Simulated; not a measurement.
**BiH: rattling a relaxed structure**

It was reached by relaxing an invented guess, and it needn't be the stable form of this composition.

Level of theory: DFT PBE, scalar-relativistic, plane waves, PAW. Settings: cutoff 420 eV, Γ-centred mesh 12×12×10 on the computed 4-atom cell, Gaussian smearing of 0.10 eV; no spin polarisation.

The cell below (4 atoms, space group P-3m1 (No. 164)) is relaxed within its symmetry.

```xyz
4
Lattice="5.5063 0.0000 0.0000 -2.7532 4.7686 0.0000 0.0000 0.0000 4.8745" Properties=species:S:1:pos:R:3 pbc="T T T"
Bi    0.0000    3.1791    4.8294
Bi    2.7532    1.5895    0.0451
H     0.0000    3.1791    1.7817
H     2.7532    1.5895    3.0928
```

For the test a repeat of it with 8 atoms (edges 4.87, 5.51, 9.54 Å) was strained at random (σ = 1.5 % a component), the atoms were moved at random (σ = 0.10 Å), and all was relaxed again on a coarse 4×4×2 mesh (in the run’s order of axes) with 0.20 eV smearing, with no symmetry imposed.

No dispersion correction is applied, so the spacing and binding between layers, chains or molecules are poorly described. These runs have no spin–orbit coupling, which can matter for Bi.

Q: What happens?

A: It doesn't return. The energy falls by 29 meV/atom on that mesh, the volume changes by -8.0 %, and the end has space group P-1 (No. 2) at a loose tolerance. Relaxed again on a 6×6×6 mesh with 0.02 eV smearing, the new structure lies 18 meV/atom below the first (mesh in the axes of the run's cell; the cell below is made exact in the group named). Space group P-1 (No. 2), triclinic, a = 4.712 Å, b = 4.722 Å, c = 4.879 Å, α = 90.2°, β = 90.8°, γ = 92.4°. Around Bi lies 1 H at 1.83 Å; around H lies 1 Bi at 1.83 Å.

```
Bi H
1.0
     4.71177    0.00000    0.00000
    -0.20081    4.71739    0.00000
    -0.07021   -0.02249    4.87857
Bi H
2 2
Cartesian
  1.0837 3.3909 4.8444
  3.3570 1.3040 0.0342
  1.1406 3.4260 1.7937
  3.3001 1.2689 3.0849
```

Wall-clock times, where recorded: PBE single point (8 atoms), 4.5 s; PBE cell relaxation (3 runs, 4 to 8 atoms), 47 s to 2.1 min each. They ran on one thread of Intel Xeon Platinum 8581C (Emerald Rapids). Launch command: `dft run input.yaml --threads 1 --pin off --max-ram 2560MiB --backend cpu --events-out ev --progress --plain --runs-dir out`. Each time covers all that its run computed. The hosts were shared, so the times are rough. The program was a development build.
